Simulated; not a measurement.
## Is this AlIn3Sb4 structure a true minimum?

The cell was found from a structure generator's guess, not taken from experiment.

The calculation used an electronic-structure code, DFT PBE, scalar-relativistic, plane waves, PAW. Settings: cutoff 420 eV, Γ-centred mesh 6×6×6 on the computed 8-atom cell, Gaussian smearing of 0.10 eV; no spin polarisation.

The cell below (8 atoms, space group P-43m (No. 215)) is relaxed within its symmetry.

```
Al In Sb
1.0
     6.52731    0.00000    0.00000
     0.00000    6.52731    0.00000
     0.00000    0.00000    6.52731
Al In Sb
1 3 4
Cartesian
  3.2637 3.2637 3.2637
  0.0000 3.2637 0.0000
  0.0000 0.0000 3.2637
  3.2637 0.0000 0.0000
  1.6906 4.8367 4.8367
  1.6906 1.6906 1.6906
  4.8367 4.8367 1.6906
  4.8367 1.6906 4.8367
```

For the test it was strained at random (σ = 1.5 % a component), the atoms were moved at random (σ = 0.05 Å), and all was relaxed again on a coarse 4×4×4 mesh (in the run’s order of axes) with 0.20 eV smearing, with no symmetry imposed.

Spin–orbit coupling, which can matter for Sb, is left out.

Problem. Is the structure stable against such a distortion?

Solution. It returns, within 1 meV/atom of the unmoved cell on that mesh and with the same symmetry when read at 0.1 Å. So it is stable against the distortions that fit this cell and that this random move excites. Modes that don't fit the cell aren't tested.

Wall times with 8 atoms in the input, where recorded: PBE single point, 27 s; PBE cell relaxation (2 runs), 1.8 to 7.9 min each. They ran on one thread of Intel Xeon at 2.5 GHz (Skylake/Cascade Lake). Each time covers all that its run computed. The hosts were shared, so the times are rough. The program was a development build.
